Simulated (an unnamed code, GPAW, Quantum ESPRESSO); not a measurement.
# The valence band of CuI as photoemission sees it, part 6 of 9

Aim: the valence spectrum of CuI from He I to hard X-rays, and which orbitals make each feature.

unnamed code, Quantum ESPRESSO 7.5 and GPAW 26.7.0; DFT, PBEsol, plane-wave PAW, default files, scalar-relativistic (the session's first sound run).

So far. Step 5 (With LDA): At this level the gap is 0.94 eV on the path. Step 6 (Quantum ESPRESSO: self-consistent run): At this level the gap is 1.00 eV on the k-mesh of the self-consistent run, which can miss the band edges.

The database entry behind the starting cell differs from later determinations by our own check (about 0.15 % long (mineral sample)), so it need not match the best structure at ambient conditions.

## Step 9: Quantum ESPRESSO: bands

Level of this step: DFT, PBEsol, plane waves, ultrasoft GBRV pseudopotentials, scalar-relativistic (Quantum ESPRESSO).

The bands are solved at chosen points on the fixed potential.

bands.in

```
&control
  calculation = 'bands'
  prefix = 'pes'
  outdir = './tmp'
  pseudo_dir = './pp'
  verbosity = 'high'
/
&system
  ibrav = 0
  nat = 2
  ntyp = 2
  ecutwfc = 40.0
  ecutrho = 200.0
  occupations = 'smearing'
  nbnd = 21
  smearing = 'fd'
  degauss = 0.00147
/
&electrons
  conv_thr = 2e-09
  mixing_beta = 0.5
  electron_maxstep = 120
  diago_full_acc = .true.
/
ATOMIC_SPECIES
I 126.9045 i_pbesol_v1.uspp.F.UPF
Cu 63.5460 cu_pbesol_v1.2.uspp.F.UPF
CELL_PARAMETERS angstrom
 0.000000000 3.031500000 3.031500000
 3.031500000 0.000000000 3.031500000
 3.031500000 3.031500000 0.000000000
ATOMIC_POSITIONS crystal
I 0.000000000 0.000000000 0.000000000
Cu 0.750000000 0.750000000 0.750000000
K_POINTS crystal
92
 0.00000000 0.00000000 0.00000000 1
 -0.03333333 -0.03333333 0.00000000 1
 -0.06666667 -0.06666667 0.00000000 1
 -0.10000000 -0.10000000 0.00000000 1
 -0.13333333 -0.13333333 0.00000000 1
 -0.16666667 -0.16666667 0.00000000 1
 ! [... 84 more points ...]
 -0.50000000 -0.48333333 0.01666667 1
 -0.50000000 -0.50000000 0.00000000 1
```

On the command line:

```sh
$ OMP_NUM_THREADS=1 mpirun -n 4 pw.x -nk 4 -in bands.in > bands.out
```

What it wrote:

```text
[banner, memory and clock lines left out]
Program PWSCF v.7.5 starts

          URL

     Atomic positions and unit cell read from directory:
     ./tmp/pes.save/

     Message from routine setup:
     using ibrav=0 with symmetry is DISCOURAGED, use correct ibrav instead

     G-vector sticks info

     bravais-lattice index     =            0
     lattice parameter (alat)  =       8.1016  a.u.
     unit-cell volume          =     376.0099 (a.u.)^3
     number of atoms/cell      =            2
     number of atomic types    =            2
     number of electrons       =        26.00
     number of Kohn-Sham states=           21
     kinetic-energy cutoff     =      40.0000  Ry
     charge density cutoff     =     200.0000  Ry
     Exchange-correlation= SLA  PW   PSX  PSC
                           (   1   4  10   8   0   0   0)

     celldm(1)=   8.101612  celldm(2)=   0.000000  celldm(3)=   0.000000
     celldm(4)=   0.000000  celldm(5)=   0.000000  celldm(6)=   0.000000

     crystal axes: (cart. coord. in units of alat)
               a(1) = (   0.000000   0.707107   0.707107 )
               a(2) = (   0.707107   0.000000   0.707107 )
               a(3) = (   0.707107   0.707107   0.000000 )

     reciprocal axes: (cart. coord. in units 2 pi/alat)
               b(1) = ( -0.707107  0.707107  0.707107 )
               b(2) = (  0.707107 -0.707107  0.707107 )
               b(3) = (  0.707107  0.707107 -0.707107 )

     PseudoPot. # 1 for I  read from file:
     ./pp/i_pbesol_v1.uspp.F.UPF
     Pseudo is Ultrasoft + core correction, Zval =  7.0
     Generated by new atomic code, or converted to UPF format
     Using radial grid of  893 points,  6 beta functions with:
                l(1) =   0
                l(2) =   0
                l(3) =   1
                l(4) =   1
                l(5) =   2
                l(6) =   2
     Q(r) pseudized with  8 coefficients,  rinner =    1.500   1.500   1.500
                                                       1.500   1.500

     PseudoPot. # 2 for Cu read from file:
     ./pp/cu_pbesol_v1.2.uspp.F.UPF
     Pseudo is Ultrasoft + core correction, Zval = 19.0
     Generated by new atomic code, or converted to UPF format
     Using radial grid of  867 points,  6 beta functions with:
                l(1) =   0
                l(2) =   0
                l(3) =   1
                l(4) =   1
                l(5) =   2
                l(6) =   2
     Q(r) pseudized with  8 coefficients,  rinner =    1.150   1.150   1.150
                                                       1.150   1.150

     atomic species   valence    mass     pseudopotential
     I                 7.00   126.90450     I ( 1.00)
     Cu               19.00    63.54600     Cu( 1.00)

     24 Sym. Ops. (no inversion) found

                                    s                        frac. trans.

      isym =  1     identity

 cryst.   s( 1) = (     1          0          0      )
                  (     0          1          0      )
                  (     0          0          1      )

 cart.    s( 1) = (  1.0000000 -0.0000000  0.0000000 )
                  ( -0.0000000  1.0000000  0.0000000 )
                  ( -0.0000000  0.0000000  1.0000000 )

      isym =  2     180 deg rotation - cart. axis [0,0,1]

 cryst.   s( 2) = (     0          1         -1      )
                  (     1          0         -1      )
                  (     0          0         -1      )

 cart.    s( 2) = ( -1.0000000  0.0000000  0.0000000 )
                  (  0.0000000 -1.0000000  0.0000000 )
                  (  0.0000000 -0.0000000  1.0000000 )

      isym =  3     180 deg rotation - cart. axis [0,1,0]

 cryst.   s( 3) = (     0         -1          1      )
                  (     0         -1          0      )
                  (     1         -1          0      )

 cart.    s( 3) = ( -1.0000000 -0.0000000 -0.0000000 )
                  (  0.0000000  1.0000000 -0.0000000 )
                  (  0.0000000  0.0000000 -1.0000000 )

      isym =  4     180 deg rotation - cart. axis [1,0,0]

 cryst.   s( 4) = (    -1          0          0      )
                  (    -1          0          1      )
                  (    -1          1          0      )

 cart.    s( 4) = (  1.0000000  0.0000000 -0.0000000 )
                  ( -0.0000000 -1.0000000 -0.0000000 )
                  ( -0.0000000 -0.0000000 -1.0000000 )

      isym =  5     120 deg rotation - cart. axis [-1,-1,-1]

 cryst.   s( 5) = (     0          0          1      )
[...]
cart.    s( 5) = (  0.0000000  1.0000000 -0.0000000 )
[...]
isym =  6     120 deg rotation - cart. axis [-1,1,1]

 cryst.   s( 6) = (     1         -1          0      )
[...]
cart.    s( 6) = ( -0.0000000 -1.0000000 -0.0000000 )
[...]
isym =  7     120 deg rotation - cart. axis [1,1,-1]

 cryst.   s( 7) = (    -1          1          0      )
[...]
cart.    s( 7) = ( -0.0000000  1.0000000  0.0000000 )
[...]
isym =  8     120 deg rotation - cart. axis [1,-1,1]

 cryst.   s( 8) = (     0          0         -1      )
[...]
cart.    s( 8) = (  0.0000000 -1.0000000  0.0000000 )
[...]
isym =  9     120 deg rotation - cart. axis [1,1,1]

 cryst.   s( 9) = (     0          1          0      )
[...]
cart.    s( 9) = ( -0.0000000  0.0000000  1.0000000 )
[...]
isym = 10     120 deg rotation - cart. axis [-1,1,-1]

 cryst.   s(10) = (    -1          0          1      )
[...]
cart.    s(10) = (  0.0000000 -0.0000000  1.0000000 )
[...]
isym = 11     120 deg rotation - cart. axis [1,-1,-1]

 cryst.   s(11) = (     1          0         -1      )
[...]
cart.    s(11) = (  0.0000000  0.0000000 -1.0000000 )
[...]
isym = 12     120 deg rotation - cart. axis [-1,-1,1]

 cryst.   s(12) = (     0         -1          0      )
[...]
cart.    s(12) = ( -0.0000000 -0.0000000 -1.0000000 )
[...]
isym = 13     inv. 180 deg rotation - cart. axis [1,1,0]

 cryst.   s(13) = (     1          0         -1      )
[...]
cart.    s(13) = (  0.0000000 -1.0000000  0.0000000 )
[...]
isym = 14     inv. 180 deg rotation - cart. axis [1,-1,0]

 cryst.   s(14) = (     0          1          0      )
[...]
cart.    s(14) = ( -0.0000000  1.0000000  0.0000000 )
[...]
isym = 15     inv.  90 deg rotation - cart. axis [0,0,-1]

[...]
Computing kpt #:    16  of    23 on this pool

     Computing kpt #:    17  of    23 on this pool

     Computing kpt #:    18  of    23 on this pool

     Computing kpt #:    19  of    23 on this pool

     Computing kpt #:    20  of    23 on this pool

     Computing kpt #:    21  of    23 on this pool

     Computing kpt #:    22  of    23 on this pool

     Computing kpt #:    23  of    23 on this pool

     ethr =  7.69E-12,  avg # of iterations = 53.9

     End of band structure calculation

          k = 0.0000 0.0000 0.0000 (  1639 PWs)   bands (ev):

  -104.7703 -62.3546 -62.3546 -62.3546  -7.6766   2.7203   2.7203   2.7203
     4.5098   4.5098   6.3818   6.3818   6.3818   7.3789  11.2046  11.2046
    11.2046  14.4223  16.0889  16.0889  17.1510

          k = 0.0000-0.0000-0.0471 (  1627 PWs)   bands (ev):

  -104.7703 -62.3546 -62.3546 -62.3546  -7.6694   2.6939   2.7191   2.7191
     4.5073   4.5107   6.2986   6.3568   6.3568   7.5003  11.1393  11.2479
    11.2479  14.5182  15.8030  16.1004  17.1853

          k = 0.0000-0.0000-0.0943 (  1599 PWs)   bands (ev):

  -104.7703 -62.3546 -62.3546 -62.3546  -7.6482   2.6167   2.7154   2.7154
     4.5000   4.5136   6.1228   6.2852   6.2852   7.7866  10.9653  11.3745
    11.3745  14.7594  15.3005  16.1349  17.2882

          k =-0.0000 0.0000-0.1414 (  1591 PWs)   bands (ev):

  -104.7703 -62.3546 -62.3546 -62.3546  -7.6135   2.4947   2.7093   2.7093
     4.4883   4.5183   5.9342   6.1753   6.1753   8.1459  10.7270  11.5761
    11.5761  14.6217  15.2889  16.1925  17.4592

          k =-0.0000 0.0000-0.1886 (  1599 PWs)   bands (ev):

  -104.7703 -62.3546 -62.3546 -62.3546  -7.5665   2.3369   2.7012   2.7012
     4.4731   4.5245   5.7594   6.0381   6.0381   8.5310  10.4629  11.8413
    11.8413  14.1341  15.7676  16.2727  17.6976

          k = 0.0000-0.0000-0.2357 (  1591 PWs)   bands (ev):

  -104.7703 -62.3546 -62.3546 -62.3546  -7.5086   2.1538   2.6916   2.6916
     4.4552   4.5320   5.6025   5.8848   5.8848   8.9077  10.1984  12.1591
    12.1591  13.7087  16.3363  16.3755  18.0023

          k =-0.0000 0.0000-0.2828 (  1607 PWs)   bands (ev):

  -104.7703 -62.3546 -62.3546 -62.3546  -7.4417   1.9560   2.6807   2.6807
     4.4362   4.5405   5.4610   5.7251   5.7251   9.2390   9.9493  12.5196
    12.5196  13.4018  16.5002  16.9560  18.3719

          k =-0.0000 0.0000-0.3300 (  1611 PWs)   bands (ev):

  -104.7703 -62.3546 -62.3546 -62.3546  -7.3682   1.7535   2.6692   2.6692
     4.4175   4.5496   5.3302   5.5671   5.5671   9.4793   9.7299  12.9148
    12.9148  13.2541  16.6459  17.6068  18.8043

          k = 0.0000-0.0000-0.3771 (  1612 PWs)   bands (ev):

[...]
13.3380  13.3380  16.8111  18.2671  19.2967

          k = 0.0000-0.0000-0.4243 (  1612 PWs)   bands (ev):

[...]
13.7837  13.7837  16.9932  18.9037  19.8448

          k = 0.0000-0.0000-0.4714 (  1624 PWs)   bands (ev):

[...]
14.2461  14.2461  17.1879  19.4615  20.4345

          k =-0.0000 0.0000-0.5185 (  1624 PWs)   bands (ev):

[...]
14.7174  14.7174  17.3881  19.8551  20.3590

          k =-0.0000 0.0000-0.5657 (  1608 PWs)   bands (ev):

[...]
15.1845  15.1845  17.5823  19.7319  19.7319

          k =-0.0000 0.0000-0.6128 (  1608 PWs)   bands (ev):

[...]
15.6201  15.6201  17.7520  19.1762  19.1762

          k = 0.0000-0.0000-0.6600 (  1604 PWs)   bands (ev):

[...]
15.9635  15.9635  17.8721  18.7601  18.7601

          k = 0.0000 0.0000-0.7071 (  1604 PWs)   bands (ev):

[...]
16.1034  16.1034  17.9161  18.5959  18.5959

          k = 0.0118 0.0118-0.7071 (  1596 PWs)   bands (ev):

[...]
k = 0.0236 0.0236-0.7071 (  1600 PWs)   bands (ev):

[...]
k = 0.0354 0.0354-0.7071 (  1606 PWs)   bands (ev):

[...]
k = 0.0471 0.0471-0.7071 (  1614 PWs)   bands (ev):

[...]
k = 0.0589 0.0589-0.7071 (  1614 PWs)   bands (ev):

[...]
k = 0.0707 0.0707-0.7071 (  1612 PWs)   bands (ev):

[...]
k = 0.0825 0.0825-0.7071 (  1610 PWs)   bands (ev):

[...]
k = 0.0943 0.0943-0.7071 (  1614 PWs)   bands (ev):

[...]
k = 0.1061 0.1061-0.7071 (  1614 PWs)   bands (ev):

[...]
k = 0.1179 0.1179-0.7071 (  1606 PWs)   bands (ev):

[...]
k = 0.1296 0.1296-0.7071 (  1606 PWs)   bands (ev):

[...]
k = 0.1414 0.1414-0.7071 (  1604 PWs)   bands (ev):

[...]
k = 0.1532 0.1532-0.7071 (  1612 PWs)   bands (ev):

[...]
k = 0.1650 0.1650-0.7071 (  1612 PWs)   bands (ev):

[...]
k = 0.1768 0.1768-0.7071 (  1608 PWs)   bands (ev):

[...]
k = 0.5303-0.0000-0.5303 (  1608 PWs)   bands (ev):

[...]
k = 0.4950-0.0000-0.4950 (  1608 PWs)   bands (ev):

[...]
k = 0.3889-0.0000-0.3889 (  1608 PWs)   bands (ev):

[...]
k = 0.3182-0.0000-0.3182 (  1598 PWs)   bands (ev):

[...]
k = 0.2828-0.0000-0.2828 (  1608 PWs)   bands (ev):

[...]
k = 0.2475-0.0000-0.2475 (  1602 PWs)   bands (ev):

[...]
k = 0.1414-0.0000-0.1414 (  1592 PWs)   bands (ev):

[...]
k = 0.0707-0.0000-0.0707 (  1595 PWs)   bands (ev):

[...]
k = 0.0354-0.0000-0.0354 (  1633 PWs)   bands (ev):

[...]
k = 0.0000 0.0000 0.0000 (  1639 PWs)   bands (ev):

[...]
k = 0.3300-0.0000-0.7071 (  1614 PWs)   bands (ev):

[...]
k = 0.2828-0.0000-0.7071 (  1612 PWs)   bands (ev):

[...]
k = 0.2593-0.0000-0.7071 (  1622 PWs)   bands (ev):

[...]
k = 0.2357-0.0000-0.7071 (  1614 PWs)   bands (ev):

[...]
k = 0.2121-0.0000-0.7071 (  1618 PWs)   bands (ev):

[...]
k = 0.1886-0.0000-0.7071 (  1618 PWs)   bands (ev):

[...]
k = 0.1650 0.0000-0.7071 (  1622 PWs)   bands (ev):

[...]
14.4006  16.4226  18.0805  18.4869  18.6614

          k = 0.1414 0.0000-0.7071 (  1616 PWs)   bands (ev):

[...]
14.7364  16.3796  18.0609  18.5138  18.6363

          k = 0.1179 0.0000-0.7071 (  1612 PWs)   bands (ev):

[...]
15.0645  16.3322  18.0383  18.5380  18.6159

          k = 0.0943 0.0000-0.7071 (  1616 PWs)   bands (ev):

[...]
15.3759  16.2802  18.0122  18.5585  18.6014

          k = 0.0707 0.0000-0.7071 (  1612 PWs)   bands (ev):

  -104.7702 -62.3547 -62.3546 -62.3546  -6.9322   0.7972   2.5472   2.6002
     4.4734   4.5410   4.5946   4.8540   4.9056   9.0963   9.3226  15.1211
    15.6573  16.2245  17.9826  18.5748  18.5936

          k = 0.0471 0.0000-0.7071 (  1604 PWs)   bands (ev):

  -104.7702 -62.3547 -62.3546 -62.3546  -6.9324   0.7816   2.5813   2.6053
     4.4746   4.5521   4.5962   4.8607   4.8852   9.0321   9.2647  15.2837
    15.8896  16.1686  17.9518  18.5865  18.5921

          k = 0.0236 0.0000-0.7071 (  1596 PWs)   bands (ev):

  -104.7702 -62.3547 -62.3546 -62.3546  -6.9325   0.7722   2.6023   2.6084
     4.4754   4.5592   4.5981   4.8649   4.8713   8.9931   9.2297  15.3966
    16.0470  16.1224  17.9264  18.5936  18.5944

          k = 0.0000 0.0000-0.7071 (  1604 PWs)   bands (ev):

  -104.7702 -62.3547 -62.3546 -62.3546  -6.9326   0.7690   2.6094   2.6094
     4.4756   4.5617   4.5989   4.8663   4.8663   8.9801   9.2179  15.4383
    16.1034  16.1034  17.9161  18.5959  18.5959

     XML data file, pseudopotentials, collected wavefunctions

```

This step gave:

- gap on the path: 0.9972 eV
- least direct gap on the path: 0.9972 eV
- valence top on path: -5.00e-4 eV

The electronic bands at the labelled points (eV, zero at the valence-band maximum; v1 is the highest filled band, c1 the lowest empty one):

```tsv
point	v4	v3	v2	v1	c1	c2	c3	c4
Γ	-1.87	0.00	0.00	0.00	1.00	4.82	4.82	4.82
0.53 of the way	-1.82	-1.18	-0.96	-0.96	3.11	3.27	6.91	6.96
X	-1.82	-1.78	-1.52	-1.52	2.60	2.84	9.06	9.72
0.47 of the way	-1.83	-1.80	-1.51	-1.45	2.76	3.25	8.39	9.03
U	-1.85	-1.74	-1.53	-1.26	3.01	4.55	7.45	7.82
jump to K	-1.85	-1.74	-1.53	-1.26	3.01	4.55	7.45	7.82
0.53 of the way	-1.85	-1.29	-1.00	-0.34	2.91	4.79	5.51	5.54
Γ	-1.87	0.00	0.00	0.00	1.00	4.82	4.82	4.82
0.53 of the way	-1.88	-1.36	-0.41	-0.41	2.17	5.41	5.41	5.54
L	-1.84	-1.80	-0.72	-0.72	2.06	5.36	5.36	7.24
0.53 of the way	-1.86	-1.74	-1.36	-1.05	3.53	4.56	6.14	7.42
W	-1.93	-1.79	-1.62	-1.27	4.46	4.56	5.93	6.29
0.47 of the way	-1.90	-1.79	-1.58	-1.35	3.37	3.53	7.58	7.68
X	-1.82	-1.78	-1.52	-1.52	2.60	2.84	9.06	9.72
```

The path shows a direct gap of 1.00 eV (valence top at Γ, conduction bottom at Γ).

[end of part 6 of 9]

[Logs are printed without paths, hosts, clocks, repeated set-up lines and the standing remarks that a program may print on its own settings, such as how far it seeks lower states.]

[Hosts, paths, dates, database ids (printed as entryN), source tags and the programs' standing remarks are cut or masked in the printed files.]

[Maps of the electrostatic potential energy from the unnamed code leave out the sawtooth potential of an applied field or a dipole correction, so their vacuum need not be flat; work functions include it.]

[Peak lists hold at most the 14 tallest peaks of each spectrum; further lines can be left out.]
